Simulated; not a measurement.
# An added Mg started as a split pair with an Sb atom in zincblende GaSb, 65 atoms, charge +2

All numbers come from an electronic-structure code (PAW, plane waves, no spin–orbit coupling) at the single k point (¼, ¼, ¼) without its symmetry partners. The atoms were relaxed with PBEsol in a fixed cell; other functionals are single points on those atoms unless said otherwise. The valence top and gap of the host come from its small cell on a dense mesh, with the band extrema sought between the mesh points, lined up by the mean potential, PBEsol gap 0.00 eV, r²SCAN gap 0.48 eV. The charge correction uses an assumed dielectric constant of 15.7.

Cell: a = 12.227 Å, b = 12.227 Å, c = 12.227 Å, α = 90.00°, β = 90.00°, γ = 90.00°.

Nearest atoms after relaxation, from the placed atom (for vacancies from the middle of the vacant sites): Sb at 2.78 Å, Sb at 2.78 Å, Sb at 2.78 Å, Sb at 2.80 Å, Ga at 3.09 Å, Ga at 3.09 Å, Ga at 3.09 Å, Ga at 3.11 Å.

Chemical potentials μ are those of reference phases of the elements at zero temperature by the same functional (the usual solids, diamond for C, grey Sn, and the molecules H2, N2, O2, F2, Cl2, Br2 and S8).

```csv
functional,E(defect) − E(host) − Σ nμ + q·E_VBM (eV),monopole (eV),alignment (eV),formation energy at E_F = VBM (eV),moment (μB),"wall time, shared host"
PBEsol,0.25,0.43,0.09,0.77,0 (no spin),39 s on NVIDIA H100 (relaxation)
```

Estimate the formation energy and moment that r²SCAN gives on these atoms.

0.76 eV at E_F = VBM (0.23 eV before the monopole term 0.43 eV and the alignment 0.10 eV), moment 0 (no spin).

How does the monopole term follow by hand for this cubic cell?

q²·α·e²/(4πε₀)/(2εL) with the Madelung constant α = 2.837 and e²/4πε₀ = 14.40 eV·Å: 4 × 2.837 × 14.40 / (2 × 15.7 × 12.227) = 0.43 eV.

r²SCAN one-electron levels near the gap (the ten most localised at most), from the host's valence top, not corrected for the charge's images:

```
level (eV)  spin  filling  atoms sharing it  element of the atom with most weight
     -0.22  both     2.00              58.6                                spread
     -0.22  both     2.00              58.6                                spread
```

All elements are taken at their own reference at once; growth conditions shift these energies, within the limits that competing phases set.

One k point and a cell of this size can leave errors of several tenths of an eV in such numbers.

The relaxed distances suggest that Mg has left the split arrangement: its nearest Sb atoms lie almost equally far away, at 2.78 to 2.80 Å, with Ga further out, whereas a surviving pair should show one distinct Sb partner. Electrostatics favours such a position, since Mg that has given up its 3s electrons is drawn to the more electronegative Sb and repelled by the Ga cations.

PBEsol and r²SCAN give nearly the same formation energy, 0.77 and 0.76 eV, although PBEsol closes the gap of a known semiconductor, a familiar failing of semilocal functionals. The agreement is plausible because the +2 state leaves the Mg-derived donor states empty, so the misplaced conduction band has little direct influence. The listed levels are spread over most of the cell and look like host valence states rather than a Mg orbital.

The cost of this charge state rises with the Fermi level, so p-type conditions favour it most. Whether it would compensate acceptors there depends on the energy of Mg on the Ga site, which isn't computed.
